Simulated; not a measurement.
Structure: Sr₂TeS as one 4-atom ordering (R-3m) on the rocksalt lattice, at its r2SCAN minimum. It is trigonal, R-3m (No. 166); a = 4.493 Å, c = 22.203 Å in the conventional setting, 32.35 Å³ an atom. S has 6 Sr at 3.09 Å; Te has 6 Sr at 3.29 Å; Sr has 3 S at 3.09 Å and 3 Te at 3.29 Å.

The questions ask for values computed with a PAW code on this geometry. The calculation is non-magnetic, and the structure need not be a phase that has been made.

Task: What gap does PBE give, and where are the band edges?

Result: The PBE gap is indirect, 1.70 eV (Γ to F), below the direct gap of 2.32 eV at F.

Task: Estimate the gap with r2SCAN on 6×6×6.

Result: r2SCAN gives an indirect gap of 2.07 eV, from Γ to F; the least direct gap is 2.70 eV at F. The gap differs by +0.37 eV from PBE's.

Task: Estimate the gap with HSE06 on 4×4×4.

Result: The HSE06 gap is indirect, 2.45 eV (Γ to F), below the direct gap of 3.13 eV at F. The gap differs by +0.75 eV from PBE's.

Task: What does G0W0@PBE with 386 empty bands, a screening cutoff of 120 eV and a 4×4×4 mesh give?

Result: 2.89 eV (the shift on the mesh added to PBE's least gap). Over the mesh points the PBE gap of 1.69 eV becomes a quasiparticle gap of 2.89 eV (Γ to F), a change of +1.20 eV. Renormalisation factors Z lie between 0.76 and 0.80. The G0W0 figures hold for the stated bands, cutoff and mesh and aren't extrapolated.

Task: Roughly how does the cost of the HSE06 run (4×4×4) compare with r2SCAN's (6×6×6)?

Result: About 13 times as much (4 core-minutes against 19 core-seconds, on 2 threads of Arm Neoverse V2, on a shared host).

Task: What do these levels agree on?

Result: Taking G0W0@PBE (386 empty bands, 120 eV, 4×4×4), 2.89 eV, as the yardstick (a computed one, not at the basis limit), PBE0 comes nearest, +0.24 eV off, at about 12 times r2SCAN's rough cost; G0W0 itself took about 50 times r2SCAN's rough cost. The others: HSE06 -0.44, r2SCAN -0.82, PBE -1.19 eV. The yardstick's own error is a tenth of an eV or more. r2SCAN covers 49 % of the step from PBE to HSE06, while HSE06 needs about 13 times r2SCAN's rough cost (on a coarser mesh). Among these functionals the gap stays indirect.
